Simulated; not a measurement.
# Monolayer of PbI2, 3 atoms, biaxial strain +6.0 %

Wanted: energy and frontier levels of the defect-free cell (PBEsol, HSE06 and r²SCAN).

Method: density functional theory, PAW datasets, plane waves.

**1. Starting point**

3 atoms (1 Pb, 2 I); a = 4.818 Å, b = 4.818 Å, c = 18.000 Å, α = 90.00°, β = 90.00°, γ = 120.00°.

The runs, in order: (2) PBEsol relaxation at a 9×9×1 mesh, on 7 threads of Arm Neoverse-V2; (3) HSE06 single point at a 6×6×1 mesh, on 7 threads of Arm Neoverse-V2; (4) r²SCAN single point at a 6×6×1 mesh, on 7 threads of Arm Neoverse-V2.

As a file:

```xyz
3
Lattice="4.8178 0.0000 0.0000 -2.4089 4.1723 0.0000 0.0000 0.0000 18.0000" Properties=species:S:1:pos:R:3 pbc="T T T"
Pb    0.0000    0.0000    9.0000
I     0.0000    2.7816   10.8575
I     2.4089    1.3908    7.1425
```

**2. Relaxing the atoms with PBEsol**

Input file in.yaml:

```yaml
crystal:
  lattice:
    - [4.817812, 0.000000, 0.000000]
    - [-2.408906, 4.172348, 0.000000]
    - [0.000000, 0.000000, 18.000000]
  atoms:
    - { symbol: Pb, position: [0.000000, 0.000000, 0.500000] }
    - { symbol: I, position: [0.333333, 0.666667, 0.603196] }
    - { symbol: I, position: [0.666667, 0.333333, 0.396804] }
kpoints:
  mp_grid: { grid: [9, 9, 1] }
hamiltonian:
  xc: pbesol
scf:
  occupations: { method: fermi_dirac, width: 0.01 }
relax:
  f_tol: 0.03
  max_steps: 80
  escape_saddle: false
  adjacent_minimum: "off"
output:
  forces: true
  eigenvalues: true
  populations: true
```

The run is started by

```sh
$ dft run in.yaml --threads 7 --pin off --max-ram 13300MiB --runs-dir r --events-out ev --progress --plain
```

From the report of the run (the log itself wasn't saved):

```
                           item            value
                    plane waves             6985
                       k points               12
                          bands               29
                      electrons               48
SCF iterations of the last step                4
               free energy (eV)      -26621.2504
        E at zero smearing (eV)      -26621.2504
              Fermi energy (eV)           -1.507
           largest force (eV/Å)  0.015 on atom 2
```

It took 5 s on 7 threads of Arm Neoverse-V2, shared host; peak memory 1 GiB.

Recorded steps of the relaxation:

```
accepted step  energy change (eV)  largest force component (eV/Å)  SCF cycles
            1               0.000                           0.447           6
            2              -0.075                           0.016           5
            3              -0.075                           0.015           4
```

Largest shifts, less the median shift:

```
atom  shift (Å)     dx     dy      dz
  I3      0.158  0.000  0.000   0.158
  I2      0.158  0.000  0.000  -0.158
 Pb1      0.000  0.000  0.000   0.000
```

At a 9×9×1 mesh the filled levels end at -2.601 eV and the empty ones begin at -0.421 eV, a spacing of 2.18 eV.

The top filled level lies 6.49 eV and the lowest empty level 4.31 eV below the vacuum level.

**3. Single point with HSE06**

Input file in.yaml:

```yaml
crystal:
  lattice:
    - [4.817812, 0.000000, 0.000000]
    - [-2.408906, 4.172348, 0.000000]
    - [0.000000, 0.000000, 18.000000]
  atoms:
    - { symbol: Pb, position: [0.000000, 0.000000, 0.500000] }
    - { symbol: I, position: [0.333333, 0.666667, 0.594422] }
    - { symbol: I, position: [0.666667, 0.333333, 0.405578] }
kpoints:
  mp_grid: { grid: [6, 6, 1] }
hamiltonian:
  xc: hse06
scf:
  occupations: { method: fermi_dirac, width: 0.01 }
output:
  forces: true
  eigenvalues: true
  populations: true
  eigenstates: { kpoints: [[0, 0, 0]], e_range: [-4.0, 4.0], localisation: true }
```

The run is started by

```sh
$ dft run in.yaml --threads 7 --pin off --max-ram 13300MiB --runs-dir r --events-out ev --progress --plain
```

From the report of the run (the log itself wasn't saved):

```
                   item            value
            plane waves             6985
               k points                7
                  bands               29
              electrons               48
         SCF iterations               15
   outer exchange loops                2
       free energy (eV)      -26947.2354
E at zero smearing (eV)      -26947.2354
      Fermi energy (eV)           -1.593
   largest force (eV/Å)  0.129 on atom 2
```

It took 52 s on 7 threads of Arm Neoverse-V2, shared host; peak memory 5.4 GiB.

Top filled level -3.084 eV, lowest empty level -0.109 eV: 2.98 eV apart at a 6×6×1 mesh.

The largest force by HSE06 is 0.13 eV/Å, on I2: the geometry is not this level's minimum.

Planar mean of the electrostatic potential energy along c, from the vacuum level:

(z (Å), v (eV)): (0.00, 0.00), (0.29, 0.00), (0.58, 0.00), (0.86, 0.00), (1.15, 0.00), (1.58, 0.00), (1.87, 0.00), (2.16, 0.00), (2.45, 0.00), (2.74, 0.00), (3.02, 0.00), (3.31, 0.00), (3.60, 0.00), (3.89, 0.00), (4.18, 0.00), (4.61, -0.01), (4.90, -0.03), (5.18, -0.08), (5.47, -0.18), (5.76, -0.43), (6.05, -1.01), (6.34, -2.42), (6.62, -4.33), (6.91, -5.12), (7.20, -5.11), (7.63, -6.20), (7.92, -6.98), (8.21, -7.90), (8.50, -9.15), (8.78, -9.84), (9.07, -9.93), (9.36, -9.60), (9.65, -8.54), (9.94, -7.35), (10.22, -6.67), (10.66, -5.28), (10.94, -5.12), (11.23, -4.90), (11.52, -3.44), (11.81, -1.56), (12.10, -0.66), (12.38, -0.28), (12.67, -0.12), (12.96, -0.05), (13.25, -0.02), (13.68, -0.01), (13.97, 0.00), (14.26, 0.00), (14.54, 0.00), (14.83, 0.00), (15.12, 0.00), (15.41, 0.00), (15.70, 0.00), (15.98, 0.00), (16.27, 0.00), (16.70, 0.00), (16.99, 0.00), (17.28, 0.00), (17.57, 0.00), (17.86, 0.00)

The top filled level lies 7.01 eV and the lowest empty level 4.04 eV below the vacuum level.

**4. r²SCAN single point**

in.yaml: that of step 3 with these lines changed.

```diff
@@ -12,3 +12,3 @@
 hamiltonian:
-  xc: hse06
+  xc: r2scan
 scf:
```

The run is started by

```sh
$ dft run in.yaml --threads 7 --pin off --max-ram 13300MiB --runs-dir r --events-out ev --progress --plain
```

Only the run's report was kept, not its log:

```
                   item            value
            plane waves             9155
               k points                7
                  bands               29
              electrons               48
         SCF iterations                7
       free energy (eV)      -26979.1094
E at zero smearing (eV)      -26979.1094
      Fermi energy (eV)           -1.492
   largest force (eV/Å)  0.171 on atom 2
```

Wall time 3.6 s (7 threads of Arm Neoverse-V2, shared host); peak memory 1.5 GiB.

Spacing of the frontier levels at a 6×6×1 mesh: 2.63 eV (-2.811 to -0.181 eV).

On these atoms r²SCAN leaves forces up to 0.17 eV/Å (on I2), as they were relaxed at another level of theory (and may have been on other k points).

The top filled level lies 6.74 eV and the lowest empty level 4.11 eV below the vacuum level.

**5. Outcome**

```
             level                   time  k points  top filled to lowest empty (eV)  top filled below vacuum (eV)  energy (eV/atom)
PBEsol, relaxation    5 s (7 CPU threads)     9×9×1                             2.18                          6.49        -8873.7501
             HSE06   52 s (7 CPU threads)     6×6×1                             2.98                          7.01        -8982.4118
            r²SCAN  3.6 s (7 CPU threads)     6×6×1                             2.63                          6.74        -8993.0365
```

```
     quantity                             value
   relaxation  3 recorded steps, 0.07 eV gained
largest shift      0.16 Å (I3 and others alike)
```

**Reading.** Relaxation gains 0.07 eV, with shifts up to 0.16 Å (I3 and others alike). At the same k points, r²SCAN gives a spacing 0.35 eV smaller than the 2.98 eV of HSE06. The relaxation ran on other k points, so part of any difference from the later rows can come from the mesh. Exact exchange costs time: HSE06 ran about 15 times as long as r²SCAN on the same kind of device. Spin–orbit coupling is left out, which matters for the band edges of the heavier elements here.
